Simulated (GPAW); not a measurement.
Crystal: NbW.

```xyz
2
Lattice="0.0000 2.6793 2.6793 2.6793 0.0000 2.6793 2.6793 2.6793 0.0000" Properties=species:S:1:pos:R:3 pbc="T T T"
Nb    0.0000    0.0000    0.0000
W     2.6793    2.6793    2.6793
```

The cell was built by a generator and needn't be a form met in nature.

* Program: GPAW 26.7.0
* Task: relaxation of cell and atoms
* Functional: AM05
* Potentials or basis: PAW data sets generated in the run's folder for this functional
* Cutoff: 600 eV
* Basis: pw
* k mesh: 6 × 6 × 6
* Occupations: fermi-dirac, width 0.05 eV
* Spin: no spin polarisation

At the start: pressure -7.4 GPa; volume 19.23 Å³/atom.

How do energy, volume and symmetry change on relaxing?

Over 4 steps the energy falls by 21.8 meV/atom and the volume is 18.37 Å³/atom (-4.5 %); space group Fm-3m (No. 225, to 0.05 Å).

The path:
| step | energy change (eV) | largest force (eV/Å) | pressure (GPa) | volume (Å³) |
| --- | --- | --- | --- | --- |
| 1 | 0.0000 | 0.0000 | -7.40 | 38.47 |
| 2 | -0.0277 | 0.0000 | -4.53 | 37.74 |
| 3 | -0.0437 | 0.0000 | 0.26 | 36.68 |
| 4 | -0.0436 | 0.0000 | -0.01 | 36.74 |

Final structure:
```
Nb W
1.0
     0.00000    2.63852    2.63852
     2.63852    0.00000    2.63852
     2.63852    2.63852    0.00000
Nb W
1 1
Direct
  0.00000 0.00000 0.00000
  0.50000 0.50000 0.50000
```

Caveat: the real-space grid changes only in steps as the cell moves.

The AM05 cell relaxation behind this (2 atoms in its input) took 46 s (wall time) on one thread of Arm Neoverse V2. The host was shared, so the time is rough.
